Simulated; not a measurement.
A MoSe₂ bilayer, stacking AA' was put through the program (plane waves). Cell and atoms come from a relaxation with r2SCAN+rVV10.

Structure:
```
CELL_PARAMETERS angstrom
3.30433 0.00000 0.00000
-1.65216 2.86163 0.00000
0.00000 0.00000 44.29545
ATOMIC_POSITIONS crystal
Mo 0.33333 0.66667 0.24202
Se 0.66667 0.33333 0.27945
Se 0.66667 0.33333 0.20462
Mo 0.66667 0.33333 0.39010
Se 0.33333 0.66667 0.42750
Se 0.33333 0.66667 0.35267
```
Two periodic directions, a and b.

The output, standing remarks left out:
```
scf.n_extra_bands = 5 over 46 filled bands (N_el = 92.0): the run solves 51 bands
Pseudopotential: Mo, paw, valence charge 14, recommended cutoff 420 eV (normal)
Pseudopotential: Se, paw, valence charge 16, recommended cutoff 420 eV (normal)
Functional definition: PBE
Crystal: 6 atoms, lattice volume = 418.847 Å³
Basis set: ecut = 420 eV, 8333 PW (Γ)
Symmetry: 12 space group operations
Space group: P-3m1 (ITA 164)
k-points: 19 of 144
preconditioner: auto → Resta (q_TF=auto, 2.119 Å⁻¹)  ε∞=3.3  [insulator: Δε(μ)=1.228 eV  σ=0.020 eV  ℏωp=10.9 eV]
SCF 1 converged in 8 iterations: F = -31792.416748 eV  dr2 = 6.38e-8
NSCF: frozen V_eff on 31 k-points
SCF converged after 8 iterations
Free energy (F): -31792.416748 eV
Fermi energy:    -4.519178 eV
--- Per-component energies (eV) ---
  E_band       = -3225.180436
  E_kinetic    = 1358.982151
  E_local      = -574026.093289
  E_nonlocal   = -2095.849632
  E_hartree    = 285901.926119
  E_xc         = -785.620160
  E_vxc        = -853.210145
  E_paw        = -14048.308639
  E_vpaw       = 587.014152
  E_ewald      = 271902.548976
--- Forces (eV/Å), atoms counted from 1 ---
  atom   1  Mo      0.00000      0.00000    -0.01536
  atom   2  Se      0.00000      0.00000      0.19681
  atom   3  Se      0.00000      0.00000    -0.29060
  atom   4  Mo      0.00000      0.00000      0.01536
  atom   5  Se      0.00000      0.00000      0.29060
  atom   6  Se      0.00000      0.00000    -0.19681
--- 2D stress c σ (N/m, compression-positive) ---
        2.610683       0.000000       0.000000
        0.000000       2.610683       0.000000
        0.000000       0.000000       0.000000
  P = ½ c Tr σ = 2.6107 N/m
--- Band table (eV; the first three rows and the last of 19) ---
  k-point 0: bands = […, -6.5169, -6.5169, -6.4980, -6.4980, -5.7232, -5.1249, -2.4715, -2.4715, -2.4392, -2.4392, …]
  k-point 1: bands = […, -6.6745, -6.6530, -6.4451, -6.1751, -5.7288, -5.2246, -2.7140, -2.7076, -2.6078, -2.5370, …]
  k-point 2: bands = […, -7.0474, -7.0212, -6.5120, -6.1546, -5.8371, -5.5970, -3.2941, -3.0956, -3.0078, -2.7497, …]
  k-point 18: bands = […, -8.2641, -8.2641, -7.4146, -7.4146, -5.3822, -5.2973, -3.8586, -3.8586, -2.9525, -2.4902, …]
```

**Question.** Reconstruct the input, leaving the band path aside.

**Answer.**
```yaml
crystal:
  # lattice and atoms as above
  periodic: [true, true, false]
kpoints:
  mp_grid: { grid: [12, 12, 1] }
hamiltonian:
  xc: pbe
scf:
  occupations: { method: fermi_dirac, width: 0.02 }
  n_extra_bands: 5
output:
  forces: true
  stress: true
  eigenvalues: true
```
A single point prints forces and stress when the output block asks for them. A stress in N/m and a mesh with one point along c mark a sheet. Not every key shows in the log; this is the file that was used.

Command: `dft run input.yaml --threads 4 --pin off --max-ram 5529MiB --backend cpu --events-out ev --progress --plain --runs-dir out`. Wall time 5.6 s on 4 threads of Intel(R) Xeon(R) 6975P-C (Granite Rapids), on a shared host; peak host memory 1.1 GiB.

All values are calculated for a non-magnetic cell, which may be hypothetical.

The runs are scalar-relativistic, without spin-orbit coupling.
